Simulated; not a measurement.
## How far is this Sn3Pb2Se5 from the hull?

Theory: DFT PBE, scalar-relativistic, plane waves, PAW. All cells share a 420 eV cutoff and Γ-centred k meshes spaced at most about 0.3 Å⁻¹ (2π included). No spin polarisation.

The zero of energy is the elements' standard structures at the same level; no fitted shifts are applied. The references include grey tin.

These are static total energies at zero pressure. Weakly bound directions are ill-defined at this level, which has no dispersion term (SnSe Pnma). Spin–orbit coupling, which can matter for Pb, is left out. The reference form of Se is held partly by dispersion forces, which this level lacks.

The competitors are the elements and 7 reference phases of this chemical system (from databases or known types: PbSe, Sn3Pb, Sn3Se, SnPb, SnPb3, SnSe, SnSe2), relaxed at the same level; other known phases may be missing.

The candidate was reached from: Sn and Pb ordered on rock salt sites.

Space group I4/mmm (No. 139). a = 4.334 Å, b = 4.334 Å, c = 30.634 Å, α = 90.00°, β = 90.00°, γ = 90.00°
| atom | site | symmetry | x | y | z |
| --- | --- | --- | --- | --- | --- |
| Sn | 4e | 4mm | 0.0000 | 0.0000 | 0.2007 |
| Sn | 2a | 4/mmm | 0.0000 | 0.0000 | 0.0000 |
| Pb | 4e | 4mm | 0.5000 | 0.5000 | 0.1003 |
| Se | 4e | 4mm | 0.5000 | 0.5000 | 0.2022 |
| Se | 4e | 4mm | 0.5000 | 0.5000 | 0.4004 |
| Se | 2b | 4/mmm | 0.5000 | 0.5000 | 0.0000 |

Problem. Is it stable, and against what?

Solution. Not stable. Its formation energy is -0.481 eV/atom. The lowest competing mixture at this composition is this:

| phase | space group | source | share of atoms | ΔE_f (eV/atom) |
| --- | --- | --- | --- | --- |
| PbSe | Fm-3m (No. 225) | Materials Project | 0.4000 | -0.565 |
| SnSe | Pnma (No. 62) | COD | 0.6000 | -0.439 |

The mixture lies at -0.489 eV/atom, and the candidate lies 8 meV/atom above it. The candidate matches no cell in the subsets of the Crystallography Open Database and the Materials Project at hand. Such a margin is small enough for a metastable phase. Whether it is a true minimum wasn't tested by phonons.
